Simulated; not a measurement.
# SiRh, a known structure type with other elements, at an estimated volume

```
Si Rh
1.0
     5.53044    0.00000    0.00000
     0.00000    3.19508    0.00000
     0.00000    0.00000    6.24189
Si Rh
4 4
Direct
  0.19000 0.25000 0.57000
  0.31000 0.75000 0.07000
  0.69000 0.25000 0.93000
  0.81000 0.75000 0.43000
  0.00500 0.25000 0.20000
  0.49500 0.75000 0.70000
  0.50500 0.25000 0.30000
  0.99500 0.75000 0.80000
```

Single point with PBE, no spin polarisation. Cutoff 420 eV, PAW datasets, 5×8×4 Γ-centred k mesh, methfessel-paxton filling (width 0.0138 eV).

- Formation energy: -0.80 eV an atom against the elements' usual phases (free molecules for gases, crystals otherwise, with no correction for O₂ or N₂), so it is bound against them; other compounds may still compete. Relaxing would lower it.
- Electronic structure: It is a metal, with about 4 states/eV a cell as the mean within 0.25 eV of the Fermi level, mostly Rh d (61 %) and Si p (28 %).
- Charges: Bader charges in e: Si +0.78, Rh -0.78. In the mean Si gives up most and Rh takes most.
- Forces: The largest is on Si2 (and as large on other atoms): 0.65 eV/Å, components (0.43, 0.00, -0.48). It makes 98° with the line to a nearest neighbour, Rh7 at 2.40 Å.
- Stress: The pressure is 4.5 GPa (compression positive), so with the atoms held at these fractions the cell would first expand.

Origin: a known structure type with other elements, at an estimated volume, so it need not be a known compound.

The run behind this (8 atoms in its input) took 69 s of wall time on one thread (processor not recorded). The program was a development build.
